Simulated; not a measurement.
Y started on a Zn site next to a Se vacancy in zincblende ZnSe, 63 atoms, charge +1

All numbers come from an electronic-structure code (PAW, plane waves, no spin–orbit coupling) at the single k point (¼, ¼, ¼) without its symmetry partners. The atoms were relaxed with PBEsol in a fixed cell; other functionals are single points on those atoms unless said otherwise. The valence top and gap of the host come from its small cell on a dense mesh, with the band extrema sought between the mesh points, lined up by the mean potential, PBEsol gap 1.24 eV, r²SCAN gap 1.94 eV. The charge correction uses an assumed dielectric constant of 8.6.

Cell: a = 11.267 Å, b = 11.267 Å, c = 11.267 Å, α = 90.00°, β = 90.00°, γ = 90.00°.

Nearest atoms after relaxation, from the placed atom (for vacancies from the middle of the vacant sites): Se at 2.71 Å, Se at 2.71 Å, Se at 2.71 Å, Zn at 3.36 Å, Zn at 3.37 Å, Zn at 3.40 Å.

Chemical potentials μ are those of reference phases of the elements at zero temperature by the same functional (the usual solids, diamond for C, grey Sn, and the molecules H2, N2, O2, F2, Cl2, Br2 and S8).

```
functional  E(defect) − E(host) − Σ nμ + q·E_VBM (eV)  monopole (eV)  alignment (eV)  formation energy at E_F = VBM (eV)  moment (μB)            wall time, shared host
    PBEsol                                       0.67           0.21           -0.03                                0.85  0 (no spin)  12 s on NVIDIA H100 (relaxation)
```

(1) Estimate the formation energy and moment that r²SCAN gives on these atoms.

(2) How does the monopole term follow by hand for this cubic cell?

r²SCAN one-electron levels near the gap (the ten most localised at most), from the host's valence top, not corrected for the charge's images:

```csv
level (eV),spin,filling,atoms sharing it,element of the atom with most weight
-0.27,both,2.00,44.3,spread
-0.27,both,2.00,44.5,spread
1.93,both,0.00,8.0,Y
1.95,both,0.00,8.0,Y
```

All elements are taken at their own reference at once; growth conditions shift these energies, within the limits that competing phases set.

One k point and a cell of this size can leave errors of several tenths of an eV in such numbers.

## Answers

(1) 0.82 eV at E_F = VBM (0.63 eV before the monopole term 0.21 eV and the alignment -0.02 eV), moment 0 (no spin).

(2) q²·α·e²/(4πε₀)/(2εL) with the Madelung constant α = 2.837 and e²/4πε₀ = 14.40 eV·Å: 1 × 2.837 × 14.40 / (2 × 8.6 × 11.267) = 0.21 eV.
